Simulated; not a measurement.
**SrCd2Sb2, a strained cell with displaced atoms**

```
Sr Cd Sb
1.0
     2.41174    4.10893    0.03840
    -2.42404    4.11602    0.04464
    -0.01037    0.07963    8.18551
Sr Cd Sb
1 2 2
Direct
  0.01321 0.02800 0.98882
  0.30100 0.34033 0.61883
  0.71291 0.60930 0.36012
  0.33151 0.33404 0.20125
  0.69785 0.62860 0.75649
```

The numbers come from plane-wave PAW DFT: PBE, no spin polarisation, 420 eV, 4×4×3 (shifted by 0, 0.5, 0 steps) k points, fermi-dirac occupations (width 0.0721 eV). Nothing was relaxed.

Formation energy: -0.40 eV an atom against the elements' usual phases (free molecules for gases, crystals otherwise, with no correction for O₂ or N₂), so it is bound against them; other compounds may still compete. Relaxing would lower it.
Electronic structure: The gap on the k mesh is 0.80 eV; the mesh may miss the band edges, so the true gap of this level can be smaller.
Stress: The pressure is -0.7 GPa (compression positive), so with the atoms held at these fractions the cell would first shrink; the forces are large, so a full relaxation may end otherwise. The principal stresses -2.7, -0.4, 1.1 GPa differ, so its shape would change too.
Forces: The largest is on Sb5: 1.55 eV/Å, components (-1.18, -0.09, -1.00). It makes 111° with the line to a nearest neighbour, Cd2 at 2.74 Å.

Origin: a strained cell with displaced atoms, so it need not be a known compound. Caveats: an odd or shifted mesh can miss the band edges, so this level's true gap may be smaller; no spin-orbit coupling, which can shift this gap by tenths of an eV; atoms or cell far from equilibrium.

The run behind this (5 atoms in its input) took 34 s of wall time on 2 threads (processor not recorded). The program was a development build.
